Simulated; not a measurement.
**NaFeO2-type KEuS2**

The computed numbers are results of PBE+U (U_eff = 6 eV on Eu 4f), scalar-relativistic (collinear spin) in a plane-wave PAW code at 420 eV, 3×6×6 k-mesh, Gaussian smearing of 0.05 eV; PAW files: the program's generated set soft_2.

```yaml
crystal:
  lattice:
    - [4.20247, 2.42630, 14.52686]
    - [-2.10124, 1.21315, 7.26343]
    - [0.00000, -2.42630, 7.26343]
  atoms:
    - { symbol: K, position: [0.25000, 0.50000, 0.50000] }
    - { symbol: Eu, position: [0.00000, 0.00000, 0.00000] }
    - { symbol: S, position: [0.13295, 0.26590, 0.26590] }
    - { symbol: S, position: [0.36705, 0.73410, 0.73410] }
    - { symbol: K, position: [0.75000, 0.50000, 0.50000] }
    - { symbol: Eu, position: [0.50000, 0.00000, 0.00000] }
    - { symbol: S, position: [0.63295, 0.26590, 0.26590] }
    - { symbol: S, position: [0.86705, 0.73410, 0.73410] }
```

The start was a prototype's sites filled with these elements; the Crystallography Open Database holds the compound in this structure.

Starting moments: Eu 6.9 μB on each such atom, all parallel.

The run ends ferromagnetic, with site spin moments Eu 6.25; S -0.15 μB.

The cell above (space group R-3m at a tolerance of 0.05 Å) comes from a relaxation within its symmetry on a finer mesh. All atoms were then moved at random (spread 0.05 Å) and the cell was relaxed without symmetry.

Q: Is the structure a local minimum under this test?

A: It returns: the energy ends within 0.1 meV/atom of the undisturbed cell and space group R-3m is found again (tolerance 0.05 Å). The test covers only distortions that fit this cell.

```tsv
step (a selection, trial steps included)	E − E(end) (meV/atom)
1	11.0
2	2.9
3	0.0
4	0.0
```

Scalar-relativistic only: spin–orbit splittings of the heavy atoms' levels are missing. The run wasn't fully tested for a lower electronic state. Site moments are of spin, integrated over atomic spheres. For an f⁶ shell, the formal count of Eu here, Hund's rules give L = S = 3 and J = 0, a non-magnetic ion. Spin-polarised DFT, with or without U, favours a large spin moment instead, a known failure, so moments and magnetic energies here aren't predictions. No antiparallel order was tried. The k-mesh is coarse, so small energy differences aren't converged.

Wall times with 8 atoms in the input, where recorded: PBE+U single point, 3.8 min; PBE+U cell relaxation, 6.3 min. They ran on 2 threads of Intel Xeon 6975P-C (Granite Rapids). Launch command: `dft run input.yaml --threads 2 --pin off --max-ram 2662MiB --backend cpu --events-out ev --progress --plain --runs-dir out`. Each time covers all that its run computed. The hosts were shared, and the program was a development build.
